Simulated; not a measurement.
Rocksalt LaN, relaxed with r2SCAN. The symmetry is Fm-3m (No. 225, cubic); conventional cell a = 5.306 Å, 18.67 Å³ an atom. La is surrounded by 6 N at 2.65 Å; N is surrounded by 6 La at 2.65 Å.

The axes x, y and z are those of this cell:
```xyz
2
Lattice="0.0000 2.6528 2.6528 2.6528 0.0000 2.6528 2.6528 2.6528 0.0000" Properties=species:S:1:pos:R:3 pbc="T T T"
La    0.0000    0.0000    0.0000
N     2.6528    2.6528    2.6528
```

Unstrained: With HSE06 the gap is 0.787 eV and direct, at X. Meshes: HSE06 6×6×6. Strains are changes of length per length, and xy shears are angles. After each strain the atoms were relaxed again with r2SCAN within the symmetry that the strain leaves, so tilts or polar shifts that break it weren't tested; points keep the names that they have in the unstrained zone. Spin-unpolarised throughout; all numbers are computed.

Problem. Apply xy shear, engineering strain (angle) -5.97 %. How far does the gap move, against the unstrained cell?

Solution. HSE06: the gap goes from 0.787 to 0.729 eV (-0.058 eV).

Problem. Estimate what uniaxial +4.11 % along [111], other directions held does to the gap.

Solution. HSE06: the gap goes from 0.787 to 0.890 eV (+0.103 eV).

The runs are scalar-relativistic, without spin-orbit coupling.

The meshes of the hybrids are coarse, so their gaps aren't converged to the digits shown.

Timing: 3 timed runs behind this (HSE06 single point; inputs of 2 atoms) took 29 to 56 s of wall time each, on 2 to 4 threads of Arm Neoverse V2 (where recorded). Some hosts were shared, and the program was a development build.
